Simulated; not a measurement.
input.yaml

```yaml
crystal:
  lattice:
    - [0.0, 3.0535557151, 3.0535557151]
    - [3.0535557151, 0.0, 3.0535557151]
    - [3.0535557151, 3.0535557151, 0.0]
  atoms:
    - { symbol: Zr, position: [0.125, 0.125, 0.125] }
    - { symbol: Zr, position: [0.875, 0.875, 0.875] }
hamiltonian:
  xc: r2scan
  pseudopotentials:
    kind: paw
    paw:
      Zr: "pseudopotentials/Zr.paw"
basis:
  ecutwfc: 500
  fft_grid_basis: typed
kpoints:
  mp_grid: { grid: [10, 10, 10], shift: [0, 0, 0] }
magnetization:
  spin_polarized: false
scf:
  occupations: { method: fermi_dirac, width: 0.1 }
  lower_state_search: "off"
output:
  stress: true
  write_density: true
  write_potential: true
  elf: true
  volumetric_format: npy
```

Terminal output

```
Engine: dft, x86_64-unknown-linux-gnu
Pseudopotentials: kind: paw
Pseudopotential: Zr, paw, valence charge 12, recommended cutoff 500 eV (meta_gga) 
Functional definition: r2SCAN
  parameter k0 = 0.174
  parameter k1 = 0.065
  parameter a1 = 4.9479
  exchange = r2scan_x(k0 = k0, k1 = k1, a1 = a1)
  correlation = r2scan_c
Crystal: 2 atoms, lattice volume = 56.944 Å³
Basis set: ecut = 500 eV, 1459 PW (Γ), exchange–correlation on 128×128×128 points (64 copies of the dense FFT grid, shifted against one another)
Bands: 16, of which v1, the nominal top of the filled ones, is band 12 counted from 1 (11 counted from 0)
Symmetry: 48 space group operations
Space group: Fd-3m (ITA 227), of the structure as read, at distance tolerance 3.8e-5 Å
k-points: 47 of 1000
Non-local potential: Zr, projectors of the file, l = 0: 3, l = 1: 2, l = 2: 2, l = 3: 2
PAW form: soft (Blöchl's): semilocal exchange-correlation on the pseudo side does not see the compensation charge
PAW frozen core: Zr, regenerated for the run's functional (the file was generated under x = pbe(κ = 0.804, μ = 0.2195149727645171), c = pbe(β = 0.06672455060314922))
PAW one-centre angular grid: Zr, 590 points (default); XC on 160 Gauss nodes
Initial density: superposition of atomic densities (neutral atoms: chi_scale 0, normalization atom), corrected by the library's trained network
Initial wavefunctions: pseudopotential atomic-orbital guess
Functional: x = r2scan, c = r2scan; τ floored in thin density (d = 2e-4 eV/Å³)
SCF iter   1: F=-8384.902808 eV  HF=-8384.883356 eV  |F-HF|=1.95e-2  |Δ(HF+E_count)|=         —  Δρ=1.20e-2  dr2=7.90e-2  dr2_τ=2.12e-2  ethr=1.77e-3  ⟨swp⟩=4.8  Hψ=3422  notcnv=0
SCF iter   2: F=-8384.931472 eV  HF=-8384.924422 eV  |F-HF|=7.05e-3  |Δ(HF+E_count)|=   4.11e-2  Δρ=6.95e-3  dr2=2.38e-2  dr2_τ=9.57e-4  ethr=3.29e-4  ⟨swp⟩=2.8  Hψ=1974  notcnv=0
SCF iter   3: F=-8384.937934 eV  HF=-8384.938426 eV  |F-HF|=4.92e-4  |Δ(HF+E_count)|=   1.40e-2  Δρ=1.94e-3  dr2=3.28e-3  dr2_τ=1.40e-4  ethr=9.92e-5  ⟨swp⟩=2.5  Hψ=1406  notcnv=0
SCF iter   4: F=-8384.938815 eV  HF=-8384.938727 eV  |F-HF|=8.84e-5  |Δ(HF+E_count)|=   3.01e-4  Δρ=5.01e-4  dr2=1.05e-4  dr2_τ=1.05e-5  ethr=1.37e-5  ⟨swp⟩=2.6  Hψ=1567  notcnv=0
SCF iter   5: F=-8384.938837 eV  HF=-8384.938816 eV  |F-HF|=2.12e-5  |Δ(HF+E_count)|=   8.96e-5  Δρ=1.32e-4  dr2=1.49e-5  dr2_τ=5.94e-7  ethr=4.38e-7  ⟨swp⟩=2.7  Hψ=1624  notcnv=0
SCF iter   6: F=-8384.938846 eV  HF=-8384.938844 eV  |F-HF|=2.39e-6  |Δ(HF+E_count)|=   2.77e-5  Δρ=5.64e-5  dr2=1.12e-6  dr2_τ=1.95e-7  ethr=6.22e-8  ⟨swp⟩=3.0  Hψ=1443  notcnv=0
SCF iter   7: F=-8384.938847 eV  HF=-8384.938847 eV  |F-HF|=1.56e-7  |Δ(HF+E_count)|=   3.18e-6  Δρ=1.04e-5  dr2=6.71e-8  dr2_τ=4.24e-9  ethr=4.17e-10  ⟨swp⟩=7.4  Hψ=5639  notcnv=0
SCF 1 converged in 7 iterations: F = -8384.938847 eV  dr2 = 6.71e-8
SCF converged after 7 iterations
Free energy (F): -8384.938847 eV
Harris-Foulkes:  -8384.938847 eV  (|F-HF|=1.56e-7)
Internal energy: -8384.797240 eV  (E = F + TS)
E sigma→0 (E₀):  -8384.868044 eV
Entropy (-TS):   -0.141607 eV (-70.804 meV/atom)
Fermi energy:    10.552023 eV
--- Per-component energies (eV) ---
  E_band       = -292.643739
  E_kinetic    = 667.761248
  E_local      = -1707.073402  (includes V_loc(G=0)·N_el)
  E_nonlocal   = 167.794532
  E_hartree    = 568.961098
  E_xc         = -308.416466
  E_vxc        = -419.376463  (∫ρ·V_xc dr)
  E_paw        = -5944.514005  (= ΣΔE_a)
  E_vpaw       = -165.386381  (= ΣTr[D̂ρ^β])
  E_aug_tail   = 0.000019  (compensation charges beyond the density's cutoff)
  E_vtau       = 25.706811  (kinetic-family band-sum trace: ∫τ·v_τ [+ j·A + Jᵃ·Aᵃ] dr)
  E_ewald      = -1828.980779
  E_core_change = -0.329483  (= ΣΔE_core)
  E_smearing   = -0.141607  (= −TS)
  E_closure    = 0.000000  (closes the sum)
  Σ components = -8384.938847   (vs F -8384.938847, Δ=0.00e0)
--- Stress (GPa, compression-positive) ---
        1.482306       0.000000       0.000000
        0.000000       1.482306       0.000000
        0.000000      -0.000000       1.482306
  P = ⅓ Tr σ = 1.4823 GPa (14.823 kbar)
--- Band table (eV; the first three rows and the last of 47) ---
  k-point 0: bands = ["-40.1482", "-39.3569", "-17.8811", "-17.8811", "-17.8811", "-16.6479", "-16.6479", "-16.6479", "6.0782", "9.3870", "9.3870", "10.5494", "10.5494", "10.5494", "12.8963", "12.8963"]
  k-point 1: bands = ["-40.1343", "-39.3720", "-17.8976", "-17.8976", "-17.8822", "-16.6467", "-16.6295", "-16.6295", "6.2512", "9.3043", "9.3043", "10.5359", "10.7192", "10.7192", "12.5758", "12.8546"]
  k-point 2: bands = ["-40.0952", "-39.4144", "-17.9387", "-17.9387", "-17.8865", "-16.6420", "-16.5833", "-16.5833", "6.7391", "9.2057", "9.2057", "10.5284", "10.9574", "10.9574", "11.8155", "12.8642"]
  k-point 46: bands = ["-39.7613", "-39.7613", "-18.1991", "-18.1991", "-17.2615", "-17.2615", "-16.3035", "-16.3035", "8.2790", "8.2790", "10.5917", "10.5917", "11.4111", "11.4111", "11.8768", "11.8768"]
```

Command:

```sh
dft run input.yaml --threads 1 --pin off --max-ram 3584MiB --backend cpu --events-out ev --progress --plain --runs-dir out
```

On 1 thread of Intel(R) Xeon(R) Platinum 8259CL CPU @ 2.50GHz (Skylake/Cascade Lake) (shared host) this took about 11 s of wall time and 11 s of CPU time.
